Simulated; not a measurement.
A set of 12 reactions (group exchange), with CCSD(T)/CBS values in kJ/mol:

```json
{"reaction": "`[F][Sn]([F])([F])[GeH3]` + `C=CC` → `C=C[CH2][GeH3]` + `[F][SnH]([F])[F]`", "ΔE": "80.8"}
{"reaction": "`[CH3][In]([CH3])[F]` + `O=[C](O)[GeH3]` → `[CH3][In]([F])[GeH3]` + `CC(=O)O`", "ΔE": "-76.6"}
{"reaction": "`C[SiH](O)CS` + `CO[SiH](O)F` → `C[Si@H](O)O[Si@@H](O)F` + `CCS`", "ΔE": "-194.6"}
{"reaction": "`[SiH3]C(Cl)(Cl)[TeH]` + `F[SiH3]` → `F[SiH2][TeH]` + `[SiH3]C(Cl)Cl`", "ΔE": "-96.5"}
{"reaction": "`C=C([SiH3])SC` + `BC[SiH2]F` → `BC([SiH3])[SiH2]F` + `C=CSC`", "ΔE": "-15.8"}
{"reaction": "`C[B](Cl)[InH2]` + `[NH2][SbH][SiH3]` → `[NH2][Sb]([SiH3])[InH2]` + `CBCl`", "ΔE": "-114.3"}
{"reaction": "`N[SiH2]C[SeH]` + `N=CO` → `N=C[SiH2]N` + `OC[SeH]`", "ΔE": "100.1"}
{"reaction": "`C#C[SiH2][AlH][SiH3]` + `B[SiH2]C` → `B[SiH2]C[SiH3]` + `C#C[SiH2][AlH2]`", "ΔE": "20.9"}
{"reaction": "`[OH][Al]([SiH3])[Cl]` + `C[C](=O)[SnH3]` → `[OH][Al]([SiH3])[SnH3]` + `CC(=O)Cl`", "ΔE": "110.2"}
{"reaction": "`C[O][Ge][OH]` + `O[SiH](S)Cl` → `C[Si](O)(S)Cl` + `[OH][Ge][OH]`", "ΔE": "-107.1"}
{"reaction": "`CCBCC` + `BO` → `CCBBO` + `CC`", "ΔE": "28.9"}
{"reaction": "`B[CH2][GeH2][F]` + `C#C` → `C#[C][GeH2][F]` + `BC`", "ΔE": "-6.0"}
```

Computed with an electronic-structure code on PBE0-D4/def2-TZVP structures; ΔE is electronic, products minus reactants. CBS: MP2 limit from def2 TZ/QZ plus the TZ coupled-cluster correction, frozen cores. This one scheme is used for every species. Functionals use def2-TZVPP. B3LYP here is the variant with VWN-RPA as its local correlation; programs differ in this. Elements past krypton have def2 core potentials. For Ge, In, Sb, Se, Sn, Te outer-core shells are correlated without core-valence functions, which leaves a few kJ/mol of doubt a bond. Scalar relativity is left out up to krypton. One conformer a species, not always the lowest.

Problem. Give the mean, mean absolute and largest difference (level minus CCSD(T)/CBS, kJ/mol) for: B3LYP-D4, ωB97X-V, ωB97M-V, PBE, r2SCAN, PBE0, HF/def2-TZVPP, MP2/def2-TZVPP, SCS-MP2/def2-TZVPP, CCSD(T)/def2-TZVPP, MP2/def2-QZVPP, SCS-MP2/def2-QZVPP, HF/CBS(def2), MP2/CBS(def2). (Best estimate.)

Solution. The calculation gave: 
```json
{"level": "B3LYP-D4", "mean": "1.1", "mean absolute": "4.6", "largest": "11.2"}
{"level": "ωB97X-V", "mean": "0.4", "mean absolute": "4.4", "largest": "16.5"}
{"level": "ωB97M-V", "mean": "0.4", "mean absolute": "3.5", "largest": "10.9"}
{"level": "PBE", "mean": "1.6", "mean absolute": "10.9", "largest": "28.4"}
{"level": "r2SCAN", "mean": "0.8", "mean absolute": "7.5", "largest": "23.9"}
{"level": "PBE0", "mean": "-0.4", "mean absolute": "9.5", "largest": "-21.5"}
{"level": "HF/def2-TZVPP", "mean": "-5.4", "mean absolute": "13.8", "largest": "-43.0"}
{"level": "MP2/def2-TZVPP", "mean": "0.5", "mean absolute": "4.2", "largest": "9.0"}
{"level": "SCS-MP2/def2-TZVPP", "mean": "0.1", "mean absolute": "5.2", "largest": "-13.0"}
{"level": "CCSD(T)/def2-TZVPP", "mean": "0.8", "mean absolute": "3.1", "largest": "13.7"}
{"level": "MP2/def2-QZVPP", "mean": "0.1", "mean absolute": "4.4", "largest": "8.9"}
{"level": "SCS-MP2/def2-QZVPP", "mean": "-0.3", "mean absolute": "4.1", "largest": "-14.2"}
{"level": "HF/CBS(def2)", "mean": "-5.3", "mean absolute": "14.2", "largest": "-43.8"}
{"level": "MP2/CBS(def2)", "mean": "-0.3", "mean absolute": "4.5", "largest": "-12.8"}
```

The largest T1 diagnostic in the set is 0.015, for `C[C](=O)[SnH3]` (customary mark 0.02).

CCSD(T)/CBS is a level of theory with its own doubt, and the functionals carry their triple-zeta basis error, so these figures describe this set and don't rank the functionals.

Wall times of runs on species here (4 to 16 atoms): PBE0-D4/def2-TZVPP single point (48 runs), 0.4 to 14 s each on 2 to 4 threads, plus one NVIDIA H100 GPU for 2 of the runs; wB97X-V/def2-TZVPP single point (48 runs), 0.85 to 19 s each on 2 to 4 threads, plus one NVIDIA H100 GPU for 2 of the runs; wB97M-V/def2-TZVPP single point (48 runs), 1.1 to 31 s each on 2 to 4 threads, plus one NVIDIA H100 GPU for 2 of the runs; MP2/def2-QZVPP single point (40 runs), 6 s to 1.7 min each on 2 to 4 threads, plus one NVIDIA H100 GPU for 2 of the runs; PBE0-D4/def2-TZVP relaxation (48 runs), 2.4 s to 7 min each on 2 to 4 threads, plus one NVIDIA H100 GPU for 3 of the runs; PBE0-D4/def2-TZVP vibrational analysis (37 runs), 6 s to 6.5 min each on 2 to 4 threads, plus one NVIDIA H100 GPU for 2 of the runs. They ran on various AMD EPYC, Arm Neoverse and Intel Xeon processors (where recorded). Some hosts and some GPUs were shared with other jobs. The program was a development build.
